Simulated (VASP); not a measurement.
# Pr: energy and pressure at two fixed cells, by functional

Pr, C2/m (no. 12), 1 atom in the cell.

| Functional | Energy of the cell in POSCAR.step1 less that of the cell in POSCAR.step2 (eV/atom) | Pressure on the cell in POSCAR.step2 (GPa) | Gap of the cell in POSCAR.step2 on the mesh (eV) | Moment (μB/cell) |
|---|---|---|---|---|
| LDA, Barth-Hedin spin interpolation | 0.0536 | -7.6 | 0.00 | 2.81 |
| LDA, Vosko-Wilk-Nusair spin interpolation | 0.0531 | -7.6 | 0.00 | 2.82 |
| PW91, Barth-Hedin spin interpolation | 0.0158 | -2.1 | 0.00 | 2.75 |
| PW91, Vosko-Wilk-Nusair spin interpolation | 0.0155 | -2.0 | 0.00 | 2.79 |

Limits: Only one ferromagnetic start was run, so another order may lie lower, and runs that end with different moments don't compare functionals or settings alone.

## Input of the first row

INCAR:
```
ALGO = Normal
EDIFF = 1E-7
ENCUT = 520
GGA = CA
GGA_COMPAT = F
ISIF = 2
ISMEAR = 1
ISPIN = 2
LASPH = T
LCHARG = F
LMAXMIX = 6
LORBIT = 11
LREAL = F
LWAVE = F
MAGMOM = 2
NBANDS = 16
NELM = 150
PREC = Accurate
SIGMA = 0.1
VOSKOWN = 0
```

KPOINTS:
```
k-points
0
Gamma
  10 10 10
```

POSCAR.step1:
```
Pr
1.0
   -2.1181395658      2.1181395658      2.1181395658
    2.1181395658     -2.1181395658      2.1181395658
    2.1605023572      2.1605023572     -2.1605023572
Pr
1
Direct
    0.0000000000      0.0000000000      0.0000000000
```

POSCAR.step2:
```
Pr
1.0
   -2.0973721543      2.0973721543      2.0973721543
    2.0973721543     -2.0973721543      2.0973721543
    2.1393195974      2.1393195974     -2.1393195974
Pr
1
Direct
    0.0000000000      0.0000000000      0.0000000000
```

Commands (each step's output is kept before the next begins):
```
cat potpaw_PBE.64/Pr/POTCAR > POTCAR
cp POSCAR.step1 POSCAR
mpirun -np 1 vasp_std > vasp.out
rm WAVECAR CHG
cp POSCAR.step2 POSCAR
mpirun -np 1 vasp_std > vasp.out
```

Changes of the last row against the first:
```
(all steps)
- GGA = CA
- VOSKOWN = 0
+ GGA = 91
+ VOSKOWN = 1
```

VASP 6.6.1 took 1466 s on 1 core (Intel Xeon Platinum 8259CL @ 2.50GHz (Skylake/Cascade Lake)), a shared host.
